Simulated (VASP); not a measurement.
Crystal: PbCl2.

```
Pb Cl
1.0
     2.05182    1.18462    6.19614
    -2.05182    1.18462    6.19614
     0.00000   -2.36923    6.19614
Pb Cl
1 2
Direct
  0.00012 0.00012 0.00012
  0.42481 0.42481 0.42481
  0.24174 0.24174 0.24174
```

The cell was built by a generator and needn't be a form met in nature.

Base run:

- Program: VASP 6.6.1
- Functional: PBE
- Potentials or basis: VASP PAW PBE potentials, release 64 (Pb_d, Cl)
- Cutoff: 520 eV
- k mesh: 6 × 6 × 6
- Occupations: gaussian, width 0.01 eV
- Spin: no spin polarisation

Its results: band gap on the k mesh 3.26 eV, indirect (least direct gap 3.50 eV); pressure 1.7 GPa; largest force 0.034 eV/Å.

Q: The run is repeated on the same cell with these changes: functional from PBE to r2SCAN. What comes out?

A: Band gap on the k mesh 3.56 eV, indirect (least direct gap 3.79 eV); pressure 0.7 GPa; largest force 0.007 eV/Å.

r2SCAN gives the wider gap, since meta-GGAs in the generalised Kohn-Sham scheme recover part of the derivative discontinuity.

Caveats: spin-orbit coupling is left out, which as a rule narrows the gap of such compounds by several tenths of an eV; the PAW data sets were made with another functional, which shifts forces and pressure a little (some runs).

A k mesh can miss the band edges.

Wall-clock times with 3 atoms in the input: PBE single point, 99 s; r2SCAN single point, 5.5 min. They ran on one MPI rank of Intel Xeon Platinum 8488C (Sapphire Rapids). Launch command: `mpirun -np 1 vasp_std > vasp.out`. The times give a sense of scale, and aren't a controlled comparison. The hosts were shared, so the times are rough.
